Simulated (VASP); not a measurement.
# ZrH (P-6m2) in VASP: relaxation of cell and atoms with PBE

Aim: the relaxation of cell and atoms of ZrH with PBE.

Program: VASP 6.6.1. These are calculated values, not measurements. Logs are shortened: lines on timing, memory, paths and dates and some standing lists are left out, and cuts for length are marked.

## Step 1: Starting point

The structure is hexagonal, space group P-6m2 (No. 187). The conventional cell has a = 2.590 Å, b = 2.590 Å, c = 5.098 Å, α = 90.00°, β = 90.00°, γ = 120.00°. Around Zr (site symmetry -6m2) lie 6 Zr at 2.59 Å and 6 H at 2.96 Å. H (site symmetry -6m2) has 6 H at 2.59 Å and 6 Zr at 2.96 Å as nearest neighbours.

The cell was built by a generator and needn't be a form met in nature.

## Step 2: Relaxation of cell and atoms, PBE

INCAR

```
  PREC = Normal
  ENCUT = 520
  EDIFF = 1E-4
  ISMEAR = 0
  SIGMA = 0.15
  LREAL = F
  LASPH = T
  NELM = 60
  ALGO = Fast
  ISIF = 3
  LWAVE = F
  LCHARG = F
  GGA = PE
  IBRION = 2
  NSW = 24
  EDIFFG = -0.08
```

KPOINTS

```
regular mesh
0
Gamma
  9 9 4
```

POSCAR

```
ZrH
1.0
    2.5901711100      0.0000000000      0.0000000000
   -1.2950855600      2.2431539800      0.0000000000
    0.0000000000      0.0000000000      5.0979951100
Zr H
1 1
Direct
    0.0000000000      0.0000000000      0.0000000000
    0.3333333300      0.6666666700      0.5000000000
```

Potentials or basis: VASP PAW PBE potentials, release 64 (Zr_sv, H).

The run is started by

```console
$ cat potpaw_PBE.64/Zr_sv/POTCAR potpaw_PBE.64/H/POTCAR > POTCAR
$ mpirun -np 1 vasp_std > vasp.out
```

OUTCAR:

```text
PREC = Normal
   ENCUT = 520
   EDIFF = 1E-4
   ISMEAR = 0
   LREAL = F
   LASPH = T
   NELM = 60
   ISIF = 3
   GGA = PE
   IBRION = 2
   NSW = 24
   EDIFFG = -0.08

 ion  position               nearest neighbor table
   1  0.000  0.000  0.000-
   2  0.333  0.667  0.500-

  LATTYP: Found a hexagonal cell.
 ALAT       =     2.5901711100
 C/A-ratio  =     1.9682078494

  Lattice vectors:

 A1 = (   2.5901711100,   0.0000000000,   0.0000000000)
 A2 = (  -1.2950855600,   2.2431539800,   0.0000000000)
 A3 = (   0.0000000000,   0.0000000000,   5.0979951100)

Analysis of symmetry for initial positions (statically):
=====================================================================
 Subroutine PRICEL returns:
 Original cell was already a primitive cell.

 Routine SETGRP: Setting up the symmetry group for a
 hexagonal supercell.

 Subroutine GETGRP returns: Found 12 space group operations
 (whereof 12 operations were pure point group operations)
 out of a pool of 24 trial point group operations.

The static configuration has the point symmetry D_3h.

Analysis of symmetry for dynamics (positions and initial velocities):
=====================================================================
 Subroutine PRICEL returns:
 Original cell was already a primitive cell.

 Routine SETGRP: Setting up the symmetry group for a
 hexagonal supercell.

 Subroutine GETGRP returns: Found 12 space group operations
 (whereof 12 operations were pure point group operations)
 out of a pool of 24 trial point group operations.

The dynamic configuration has the point symmetry D_3h.

 Subroutine INISYM returns: Found 12 space group operations
 (whereof 12 operations are pure point group operations),
 and found     1 'primitive' translations

----------------------------------------------------------------------------------------

                                     Primitive cell

  volume of cell :      29.6201

  direct lattice vectors                    reciprocal lattice vectors
     2.590171110  0.000000000  0.000000000     0.386074880  0.222900437  0.000000000
    -1.295085560  2.243153980  0.000000000     0.000000000  0.445800872  0.000000000
     0.000000000  0.000000000  5.097995110     0.000000000  0.000000000  0.196155543

  length of vectors
     2.590171110  2.590171111  5.097995110     0.445800872  0.445800872  0.196155543

  position of ions in fractional coordinates (direct lattice)
     0.000000000  0.000000000  0.000000000
     0.333333330  0.666666670  0.500000000

  ion indices of the primitive-cell ions
   primitive index   ion index
                 1           1
                 2           2

----------------------------------------------------------------------------------------

 KPOINTS: regular mesh

Automatic generation of k-mesh.
 Grid dimensions read from file:
 generate k-points for:    9    9    4

 Generating k-lattice:

  Cartesian coordinates                     Fractional coordinates (reciprocal lattice)
     0.042897209  0.024766715  0.000000000     0.111111111  0.000000000  0.000000000
     0.000000000  0.049533430  0.000000000     0.000000000  0.111111111  0.000000000
     0.000000000  0.000000000  0.049038886     0.000000000  0.000000000  0.250000000

  Length of vectors
     0.049533430  0.049533430  0.049038886

  Shift w.r.t. Gamma in fractional coordinates (k-lattice)
     0.000000000  0.000000000  0.000000000

 Subroutine IBZKPT returns following result:
 ===========================================

 Found     36 irreducible k-points:

 Following reciprocal coordinates:
            Coordinates               Weight
  0.000000  0.000000  0.000000      1.000000
  0.111111  0.000000  0.000000      6.000000
  0.222222  0.000000  0.000000      6.000000
  0.333333  0.000000  0.000000      6.000000
  0.444444  0.000000  0.000000      6.000000
  0.111111  0.111111  0.000000      6.000000
[... 16 lines left out ...]
  0.333333  0.222222  0.250000     24.000000
  0.333333  0.333333  0.250000      4.000000
 [... further k-points ...]
   k-points           NKPTS =     36   k-points in BZ     NKDIM =     36   number of bands    NBANDS=     10
   number of dos      NEDOS =    301   number of ions     NIONS =      2
   total plane-waves  NPLWV =   5488
   dimension x,y,z NGX =    14 NGY =   14 NGZ =   28
   dimension x,y,z NGXF=    28 NGYF=   28 NGZF=   56
   ions per type =               1   1
   NGX,Y,Z   is equivalent  to a cutoff of   8.99,  8.99,  9.13 a.u.
   NGXF,Y,Z  is equivalent  to a cutoff of  17.97, 17.97, 18.26 a.u.
 SYSTEM =  unknown system
   PREC   = normal    normal or accurate (medium, high low for compatibility)
   ISTART =      0    job   : 0-new  1-cont  2-samecut
   ICHARG =      2    charge: 1-file 2-atom 10-const
   ISPIN  =      1    spin polarized calculation?
   LNONCOLLINEAR =      F non collinear calculations
   LSORBIT =      F    spin-orbit coupling
   LASPH  =      T    aspherical Exc in radial PAW
   ENCUT  =  520.0 eV  38.22 Ry    6.18 a.u.   4.82  4.82  9.48*2*pi/ulx,y,z
   NELM   =     60;   NELMIN=  2; NELMDL= -5     # of ELM steps
   EDIFF  = 0.1E-03   stopping-criterion for ELM
   LREAL  =      F    real-space projection
   EDIFFG = -.8E-01   stopping-criterion for IOM
   NSW    =     24    number of steps for IOM
   IBRION =      2    ionic relax: 0-MD 1-quasi-New 2-CG
   NFREE  =      1    steps in history (QN), initial steepest desc. (CG)
   ISIF   =      3    stress and relaxation
   ISYM   =      2    0-nonsym 1-usesym 2-fastsym
   POTIM  = 0.5000    time-step for ionic-motion
   TEBEG  =    0.0;   TEEND  =   0.0 temperature during run
   PSTRESS=    0.0 pullay stress
   NELECT =      13.0000    total number of electrons
   NUPDOWN=      -1.0000    fix difference up-down
   EMIN   =  10.00;   EMAX   =-10.00  energy-range for DOS
   EFERMI =   0.00;   METHOD = LEGACY
   ISMEAR =     0;   SIGMA  =   0.15  broadening in eV -4-tet -1-fermi 0-gaus
   EFERMI_NEDOS =   21; number of points for ismear=-14 and -15
   IALGO  =     68    algorithm
   IMIX   =      4    mixing-type and parameters
     AMIX     =   0.40;   BMIX     =  1.00
     AMIX_MAG =   1.60;   BMIX_MAG =  1.00
  volume/ion in A,a.u.               =      14.81        99.94
  Fermi-wavevector in a.u.,A,eV,Ry     =   1.244114  2.351035 21.059376  1.547820
  Thomas-Fermi vector in A             =   2.378395
   LORBIT       =      0    0 simple, 1 ext, 2 COOP (PROOUT), +10 PAW based schemes
   GGA     = PE    functional components
   LHFCALC =     F    Hartree Fock is set to
   AEXX    =    0.0000 exact exchange contribution
   IVDW    =     0    specifies the selected vdW correction
   LEPSILON=     F    determine dielectric tensor
   LRPA    =     F    only Hartree local field effects (RPA)
 conjugate gradient relaxation of ions
 non-spin polarized calculation
 RMM-DIIS sequential band-by-band and
 Gauss-broadening in eV      SIGMA  =   0.15
  energy-cutoff  :      520.00
  volume of cell :       29.62
 maximum number of plane-waves:       812
   NGX =  9   NGY =  9   NGZ = 19

--------------------------------------- Ionic step        1  -------------------------------------------

 number of electron      13.0000004 magnetization

 Free energy of the ion-electron system (eV)
  ---------------------------------------------------
  ext. energy  EPLUGINS =         0.00000000
  ---------------------------------------------------
  free energy    TOTEN  =        -8.84394751 eV

  energy without entropy =       -8.83034475  energy(sigma->0) =       -8.83714613

------------------------ aborting loop because EDIFF is reached ----------------------------------------

  FORCE on cell =-STRESS in cart. coord.  units (eV):
  Direction    XX          YY          ZZ          XY          YZ          ZX
  --------------------------------------------------------------------------------------
  -------------------------------------------------------------------------------------
  Total        7.5091787      7.5091787     -5.7249320     -0.0000000      0.0000000      0.0000000
  in kB      406.1776920    406.1776915   -309.6663119     -0.0000009      0.0000000      0.0000000
  external PRESSURE =     167.5630239 kB  Pullay stress =       0.0000000 kB
[... 59 lines left out ...]
--------------------------------------- Ionic step        3  -------------------------------------------

 number of electron      13.0000001 magnetization

 E-fermi :   5.4364     XC(G=0):  -9.4865

 val. band max:        5.4274934821   @ k =   0.4444   0.0000   0.2500
 cond. band min:       5.4524525829   @ k =   0.1111   0.1111   0.2500
 fundamental gap:      0.0249591008
 Fermi energy:         5.4363930236

 k-point     1 :       0.0000    0.0000    0.0000
  band No.  band energies     occupation
      1     -44.0511      2.00000
      2     -22.2809      2.00000
      3     -21.4529      2.00000
      4     -21.4529      2.00000
      5      -1.1839      2.00000
      6       3.0378      2.00000
      7       6.3530      0.00000
      8       6.3531      0.00000
      9       8.8912      0.00000
     10      10.6950      0.00000
[... 287 lines left out ...]
 k-point    24 :       0.3333    0.3333    0.2500
  band No.  band energies     occupation
      1     -43.9137      2.00000
      2     -22.1421      2.00000
      3     -22.0770      2.00000
      4     -22.0752      2.00000
      5       2.2114      2.00000
      6       4.9484      2.00000
      7       5.4550      0.86089
      8       5.6179      0.08710
      9       6.7521      0.00000
     10       7.9701      0.00000

 [... further k-points ...]

------------------------ aborting loop because EDIFF is reached ----------------------------------------

  FORCE on cell =-STRESS in cart. coord.  units (eV):
  Direction    XX          YY          ZZ          XY          YZ          ZX
  --------------------------------------------------------------------------------------
  -------------------------------------------------------------------------------------
  Total       -1.8492210     -1.8492209     -4.4762848      0.0000000     -0.0000000      0.0000000
  in kB      -81.6211998    -81.6211997   -197.5749491      0.0000002     -0.0000000      0.0000000
  external PRESSURE =    -120.2724495 kB  Pullay stress =       0.0000000 kB
[... 17 lines left out ...]
  FREE ENERGIE OF THE ION-ELECTRON SYSTEM (eV)
  ---------------------------------------------------
  free  energy   TOTEN  =       -10.6221324443 eV

  energy  without entropy=      -10.5893860686  energy(sigma->0) =      -10.60575926

 E-fermi :  10.6146     XC(G=0): -11.7851

 val. band max:       10.5213753850   @ k =   0.2222   0.0000   0.2500
 cond. band min:      10.6226980389   @ k =   0.2222   0.1111   0.2500
 fundamental gap:      0.1013226539
 Fermi energy:        10.6145759855

 k-point     1 :       0.0000    0.0000    0.0000
  band No.  band energies     occupation
      1     -38.4978      2.00000
      2     -15.8867      2.00000
      3     -15.8866      2.00000
      4     -15.7307      2.00000
      5       1.4128      2.00000
      6       7.8332      2.00000
      7      10.8211      0.05151
      8      10.8212      0.05144
      9      16.3221      0.00000
     10      22.7517      0.00000
[... 287 lines left out ...]
 k-point    24 :       0.3333    0.3333    0.2500
  band No.  band energies     occupation
      1     -38.1732      2.00000
      2     -16.6448      2.00000
      3     -16.5983      2.00000
      4     -16.5137      2.00000
      5       4.3391      2.00000
      6       8.6024      2.00000
      7      11.4798      0.00000
      8      11.8523      0.00000
      9      12.8186      0.00000
     10      17.8089      0.00000

 [... further k-points ...]

[... ionic steps 4 to 9 ...]

--------------------------------------- Ionic step       10  -------------------------------------------

 number of electron      13.0000006 magnetization

------------------------ aborting loop because EDIFF is reached ----------------------------------------
[... 67 lines left out ...]
--------------------------------------- Ionic step       12  -------------------------------------------

 number of electron      12.9999998 magnetization

 Free energy of the ion-electron system (eV)
  ---------------------------------------------------
  ext. energy  EPLUGINS =         0.00000000
  ---------------------------------------------------
  free energy    TOTEN  =       -12.10314681 eV

  energy without entropy =      -12.09648952  energy(sigma->0) =      -12.09981816

 E-fermi :   9.3073     XC(G=0): -11.2660

 val. band max:        9.1925054548   @ k =   0.2222   0.1111   0.2500
 cond. band min:       9.4125597281   @ k =   0.2222   0.1111   0.5000
 fundamental gap:      0.2200542733
 Fermi energy:         9.3072673430

 k-point     1 :       0.0000    0.0000    0.0000
  band No.  band energies     occupation
      1     -39.8846      2.00000
      2     -17.4675      2.00000
      3     -17.3973      2.00000
      4     -17.3973      2.00000
      5       0.5669      2.00000
      6       6.8990      2.00000
      7       9.6809      0.00043
      8       9.6809      0.00043
      9      14.0592      0.00000
     10      14.8797      0.00000
[... 287 lines left out ...]
 k-point    24 :       0.3333    0.3333    0.2500
  band No.  band energies     occupation
      1     -39.6744      2.00000
      2     -18.0078      2.00000
      3     -17.9797      2.00000
      4     -17.9047      2.00000
      5       3.5271      2.00000
      6       7.5778      2.00000
      7      10.0316      0.00000
      8      10.1446      0.00000
      9      10.3738      0.00000
     10      15.5337      0.00000

 [... further k-points ...]

------------------------ aborting loop because EDIFF is reached ----------------------------------------

  FORCE on cell =-STRESS in cart. coord.  units (eV):
  Direction    XX          YY          ZZ          XY          YZ          ZX
  --------------------------------------------------------------------------------------
  -------------------------------------------------------------------------------------
  Total       -0.0876841     -0.0876841     -0.0486420      0.0000000     -0.0000000      0.0000000
  in kB       -5.6556608     -5.6556608     -3.1374341      0.0000000     -0.0000000      0.0000000
  external PRESSURE =      -4.8162519 kB  Pullay stress =       0.0000000 kB
[... 17 lines left out ...]
  FREE ENERGIE OF THE ION-ELECTRON SYSTEM (eV)
  ---------------------------------------------------
  free  energy   TOTEN  =       -12.1031468067 eV

  energy  without entropy=      -12.0964895179  energy(sigma->0) =      -12.09981816

 reached required accuracy - stopping structural energy minimisation
```

Wall time 23 s (1 thread of Intel Xeon 6975P-C (Granite Rapids), shared host); peak memory 0.12 GiB.

What came out:

| Quantity | Value |
| --- | --- |
| Free energy | -12.1031 eV |
| Relaxed volume | 12.42 Å³/atom |
| Relaxed cell | a = 3.129 Å, b = 3.129 Å, c = 2.930 Å, α = 90.00°, β = 90.00°, γ = 120.00° |
| Space group after relaxing (to 0.05 Å) | P-6m2 (No. 187) |
| Energy gained by relaxing | 1629.6 meV/atom |
| Ionic steps | 12 |
| Pressure after relaxing | -0.5 GPa |
| Band gap on the k mesh | none (metal or under the smearing width) |

The path:
| step | energy change (eV) | largest force (eV/Å) | pressure (GPa) | volume (Å³) |
| --- | --- | --- | --- | --- |
| 1 | 0.0000 | 0.0000 | 16.76 | 29.62 |
| 2 | -1.7371 | 0.0000 | -9.99 | 35.62 |
| 3 | -1.7782 | 0.0000 | -12.03 | 36.30 |
| 4 | -2.4656 | 0.0000 | -9.31 | 30.71 |
| 5 | -3.1597 | 0.0000 | 12.95 | 22.23 |
| 6 | -3.1741 | 0.0000 | -1.49 | 25.31 |
| 7 | -3.2417 | 0.0000 | 2.87 | 23.94 |
| 8 | -3.2420 | 0.0000 | 4.54 | 23.70 |
| 9 | -3.2343 | 0.0000 | 1.54 | 24.16 |
| 10 | -3.2531 | 0.0000 | 2.95 | 23.90 |
| 11 | -3.2529 | 0.0000 | 3.09 | 23.92 |
| 12 | -3.2592 | 0.0000 | -0.48 | 24.84 |

Final structure:
```
CELL_PARAMETERS angstrom
3.12878 0.00000 0.00000
-1.56439 2.70960 0.00000
0.00000 0.00000 2.93000
ATOMIC_POSITIONS crystal
Zr 0.00000 0.00000 0.00000
H 0.33333 0.66667 0.50000
```

Levels at points of the mesh, in eV from the Fermi level:
| k point | band 4 | band 5 | band 6 | band 7 | band 8 | band 9 |
| --- | --- | --- | --- | --- | --- | --- |
| (0.00, 0.00, 0.00) | -26.70 | -8.74 | -2.41 | 0.37 | 0.37 | 4.75 |
| (0.00, 0.00, 0.50) | -26.59 | -5.26 | -3.14 | 1.25 | 1.25 | 1.75 |

Caveat: the volume moved by over 15 % at a fixed basis, so the end points are rough; the relaxation stopped at a loose force limit of 0.08 eV/Å, so its end isn't a converged minimum.
